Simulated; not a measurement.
Theory: DFT PBE, scalar-relativistic, plane waves, PAW. Several structures of HfTe2 from a search were relaxed, and the powder pattern of one of them was computed from 10° to 70° in 2θ (λ = 1.5406 Å).

Cu Kα1 powder pattern (kinematic, no thermal factors).
```json
{"2θ (°)": "11.53", "relative intensity": "74"}
{"2θ (°)": "23.17", "relative intensity": "2"}
{"2θ (°)": "26.26", "relative intensity": "42"}
{"2θ (°)": "28.76", "relative intensity": "14"}
{"2θ (°)": "31.64", "relative intensity": "100"}
{"2θ (°)": "35.07", "relative intensity": "3"}
{"2θ (°)": "39.58", "relative intensity": "68"}
{"2θ (°)": "44.34", "relative intensity": "2"}
{"2θ (°)": "46.34", "relative intensity": "37"}
{"2θ (°)": "47.37", "relative intensity": "11"}
{"2θ (°)": "47.92", "relative intensity": "14"}
{"2θ (°)": "52.43", "relative intensity": "1"}
{"2θ (°)": "54.04", "relative intensity": "6"}
{"2θ (°)": "54.97", "relative intensity": "11"}
{"2θ (°)": "55.46", "relative intensity": "2"}
{"2θ (°)": "57.19", "relative intensity": "19"}
{"2θ (°)": "59.41", "relative intensity": "4"}
{"2θ (°)": "60.28", "relative intensity": "2"}
{"2θ (°)": "62.54", "relative intensity": "18"}
{"2θ (°)": "66.89", "relative intensity": "2"}
{"2θ (°)": "68.43", "relative intensity": "22"}
```

**Question.** Which structure gives it?
A. Space group Cmc2_1 (No. 36), orthorhombic, a = 3.982 Å, b = 6.899 Å, c = 15.227 Å. Hf is surrounded by 6 Te at 2.90 Å; Te on its first site is surrounded by 3 Hf at 2.90 Å; around Te on its second site lie 3 Hf at 2.90 Å.
B. Space group P6_3/mmc (No. 194), hexagonal, a = 3.916 Å, c = 15.341 Å. Hf is surrounded by 6 Te at 2.92 Å; around Te lie 3 Hf at 2.92 Å.
C. Space group P-3m1 (No. 164), trigonal, a = 3.977 Å, c = 7.222 Å. Hf has 6 Te at 2.90 Å; Te has 3 Hf at 2.90 Å.
D. Space group R-3m (No. 166), trigonal, a = 3.978 Å, c = 22.735 Å. Hf is surrounded by 6 Te at 2.90 Å; around Te lie 3 Hf at 2.90 Å.

**Answer.** B. Its strongest line, at 2θ = 31.64°, has d = λ/(2 sin θ) = 2.826 Å and is the (1 0 3) reflection of the conventional P6_3/mmc cell with a = 3.916 Å, c = 15.341 Å. The others have their strongest lines at 11.6° (Cmc2_1); 28.7° (P-3m1); 30.3° (R-3m). In energy it lies 130 meV/atom above the lowest of those shown.

These are computed cells and needn't be stable.

Time and hardware: 4 of the runs behind this (PBE cell relaxation; inputs of 3 to 6 atoms) took 1.7 to 12 min of wall time each, on one thread of Intel Xeon Platinum 8259CL (Skylake/Cascade Lake). Launch command: `dft run input.yaml --threads 1 --pin off --max-ram 2560MiB --backend cpu --events-out ev --progress --plain --runs-dir out`. The hosts were shared with other jobs. The program was a development build.
